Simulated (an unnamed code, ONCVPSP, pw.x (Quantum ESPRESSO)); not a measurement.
# From atom to crystal: ONCV potential for tantalum

* Element: Ta
* Generator: ONCVPSP 4.0.1.1 (patched build)
* Type: optimised norm-conserving Vanderbilt (ONCV)
* Functional: PBE
* Relativity: scalar-relativistic
* Frozen core: [Kr] 4d10 4f14
* Valence charge: 13
* Reference configuration: 5s2 5p6 5d3.5 6s1.5
* Partial waves: 5s+6s: rc 1.60 bohr, ncon 4, nbas 9, qcut 7.2 1/bohr, 2 projectors; 5p: rc 1.85 bohr, ncon 4, nbas 7, qcut 6.7 1/bohr, 2 projectors, debl 3.2 Ha; 5d: rc 2.65 bohr, ncon 3, nbas 8, qcut 4.8 1/bohr, 2 projectors, debl 0.3 Ha
* Local potential: polynomial inside 1.20 bohr (lpopt 3, dvloc0 4 Ha)
* Core correction: Teter function, fcfact 5.5, rcfact 1.45

Atomic tests: cutoffs needed: 20 Ha and 23 Ha (the cutoffs (Ha) at which the residual kinetic energy of the hardest occupied pseudo-wave falls to 1 and 0.1 mHa per electron); ghost test: no bound ghost flagged; GHOST(+) flagged for s at 270.8 eV; largest excitation error: -5.5 meV (all-electron minus pseudo) for 5s2 5p6 5d3 6s0, out of 4 test configurations.

Crystal test: fcc Ta in pw.x 7.5, no spin, 13³ k-points, Fermi–Dirac smearing 0.01 Ry, cutoffs 55/220 Ry. The reference is all-electron LAPW (unnamed code) with the same functional, mesh and smearing; V0 and B0 come from Birch–Murnaghan fits to the pressures at five volumes. Errors are pseudo minus all-electron; Δ is the rms difference of the E(V) curves that follow from these fits, minima aligned, over ±6 % about the mean V0. Mesh and smearing are coarse, so the numbers serve the comparison and aren't converged zero-temperature values; the lattice is a test structure that the element need not adopt.

All-electron: a0 = 4.224 Å (V0 = 18.84 Å³/atom), B0 = 188.4 GPa.

Problem. How far does the potential miss the all-electron equation of state?

Solution. mean pressure error (GPa): -2.38; a0 (Å): 4.206; a0 error (%): -0.44; B0 error (%): -0.7; Δ (meV/atom): 10.1.

| V (Å³/atom) | P all-electron (GPa) | P pseudo (GPa) |
| --- | --- | --- |
| 17.984 | 9.60 | 6.69 |
| 18.458 | 4.06 | 1.46 |
| 18.931 | -0.85 | -3.20 |
| 19.404 | -5.22 | -7.34 |
| 19.878 | -9.10 | -11.02 |

Problem. At the middle volume, how do free energy and pressure move when the wave cutoff is lowered (ecutrho kept at four times it)?

Solution.

```tsv
cutoff (Ry)	shift of F (meV/atom)	shift of P (GPa)
25	+2451.5	-59.18
33	+498.9	-21.26
44	+19.8	-1.80
```

The run at the middle volume (84 k-points, 8 iterations) took about 26 s on one core of a shared host (Neoverse-N1, 64 threads, 124 GiB, load 58).
